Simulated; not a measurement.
GaF:

```xyz
2
Lattice="2.8877 0.0000 0.0000 0.0000 2.8877 0.0000 0.0000 0.0000 3.9161" Properties=species:S:1:pos:R:3 pbc="T T T"
Ga    0.0000    0.0000    0.0000
F     1.4438    1.4438    1.9581
```

The cell was built by a generator and needn't be a form met in nature.

- Program: an electronic-structure code
- Task: relaxation of cell and atoms
- Functional: HSE06
- Potentials or basis: built-in PAW
- Cutoff: 420 eV (not typed: the program's choice for these potentials)
- k mesh: 5 × 5 × 4
- Occupations: fermi-dirac, width 0.05 eV
- Spin: no spin polarisation

At the start: volume 16.33 Å³/atom.

Question: Where does the relaxation end?

Answer: It ends after 12 steps and the volume is 15.69 Å³/atom (-3.9 %); space group P4/mmm (No. 123, to 0.05 Å).

Step by step:
```csv
step,energy change (eV),largest force (eV/Å),volume (Å³)
1,0.0000,0.0000,32.65
2,-0.1271,0.0000,31.19
3,-0.2009,0.0000,30.14
4,-0.2421,0.0000,30.32
5,-0.2478,0.0000,30.97
6,-0.2480,0.0000,30.90
7,-0.2565,0.0000,30.90
8,-0.2583,0.0000,31.20
9,-0.2582,0.0000,31.33
10,-0.2592,0.0000,31.33
11,-0.2591,0.0000,31.37
12,-0.2592,0.0000,31.37
```

Final structure:
```
CELL_PARAMETERS angstrom
3.12386 0.00000 0.00000
0.00000 3.12386 0.00000
0.00000 0.00000 3.21469
ATOMIC_POSITIONS crystal
Ga 0.00000 0.00000 0.00000
F 0.50000 0.50000 0.50000
```

Caveat: the k mesh is coarse (spacing up to 0.44 Å⁻¹), so the values aren't converged, least of all with exact exchange; the plane-wave basis is chosen anew once the cell has moved, so the energies of steps on either side of that aren't comparable; the PAW data sets come from PBE, with cores solved anew for the run's functional, which leaves a small shift of forces and pressure.

Run time: the HSE06 cell relaxation behind this (2 atoms in its input) took 1.9 min of wall time on one NVIDIA H100 GPU, with 2 threads of AMD EPYC 7R13 (Zen 3). The host was shared with other jobs. The program was a development build.
